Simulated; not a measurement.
SnGe3O8 on the sites of the rutile structure (relaxed group Cmmm) was relaxed with 3 functionals, cell and atoms free, the symmetry of the start kept (meshes: PBE 6×6×4, r2SCAN 6×6×4, PBEsol 6×6×4). All values are calculated for a non-magnetic cell, which may be hypothetical.

The PBEsol result:
```cif
data_structure
_symmetry_space_group_name_H-M 'P 1'
_symmetry_Int_Tables_number 1
_cell_length_a 4.5134
_cell_length_b 4.5134
_cell_length_c 5.9465
_cell_angle_alpha 90.000
_cell_angle_beta 90.000
_cell_angle_gamma 90.802
_cell_volume 121.12
loop_
_atom_site_label
_atom_site_type_symbol
_atom_site_fract_x
_atom_site_fract_y
_atom_site_fract_z
_atom_site_occupancy
Ge1 Ge 0.50000 0.50000 0.25677 1
Sn1 Sn 0.00000 0.00000 0.00000 1
O1 O 0.19985 0.19985 0.26615 1
O2 O 0.80015 0.80015 0.26615 1
O3 O 0.68154 0.31846 0.00000 1
O4 O 0.31846 0.68154 0.00000 1
Ge2 Ge 0.50000 0.50000 0.74323 1
Ge3 Ge 0.00000 0.00000 0.50000 1
O5 O 0.19985 0.19985 0.73385 1
O6 O 0.80015 0.80015 0.73385 1
O7 O 0.69439 0.30561 0.50000 1
O8 O 0.30561 0.69439 0.50000 1
```

The symmetry is Cmmm (No. 65, orthorhombic); a = 6.338 Å, b = 6.427 Å, c = 5.946 Å in the conventional setting, 10.09 Å³ an atom. Ge has 6 O at 1.90–1.92 Å; Sn has 6 O at 2.03–2.05 Å; O has 2 Ge at 1.88–1.90 Å and 1 Sn at 2.03 Å; O has 2 Ge at 1.92 Å and 1 Sn at 2.05 Å; Ge has 6 O at 1.88–1.96 Å; O has 3 Ge at 1.91–1.96 Å.

**Question.** Order the functionals by the relaxed volume, smallest first.
A. PBEsol
B. r2SCAN
C. PBE

**Answer.** B (9.98 Å³/atom), A (10.09 Å³/atom), C (10.44 Å³/atom).

**Question.** How does the cell change with r2SCAN?

**Answer.** a = 6.313 Å, b = 6.407 Å, c = 5.920 Å; the volume differs by -1.1 % from PBEsol's. Around Ge lie 6 O at 1.89–1.92 Å; around Sn lie 6 O at 2.02–2.04 Å; around O lie 2 Ge at 1.87–1.89 Å and 1 Sn at 2.02 Å (further sites aren't listed).

**Question.** What lattice does PBE give?

**Answer.** a = 6.420 Å, b = 6.512 Å, c = 5.992 Å; the volume differs by +3.4 % from PBEsol's. Around Ge lie 6 O at 1.93–1.94 Å; around Sn lie 6 O at 2.04–2.08 Å; around O lie 2 Ge at 1.90–1.93 Å and 1 Sn at 2.04 Å (further sites aren't listed).

**Question.** Held at the r2SCAN cell, what mean stress does PBE find, and does its sign point to its own minimum?

**Answer.** Yes. PBE +10.04 GPa, and its relaxed volume is +4.6 % from r2SCAN's. Compression counts positive, so a positive stress asks for a larger cell.

Wall time of the runs with 12 atoms in the input: PBE band structure, 9.1 s; PBEsol relaxation, 11 s; r2SCAN relaxation, 11 s; PBE relaxation, 16 s. They ran on one NVIDIA H100 GPU, with 2 threads of AMD EPYC 7R13 (Zen 3). The times give a sense of scale, and aren't a controlled comparison. The hosts were shared, so the times are rough. The program was a development build.
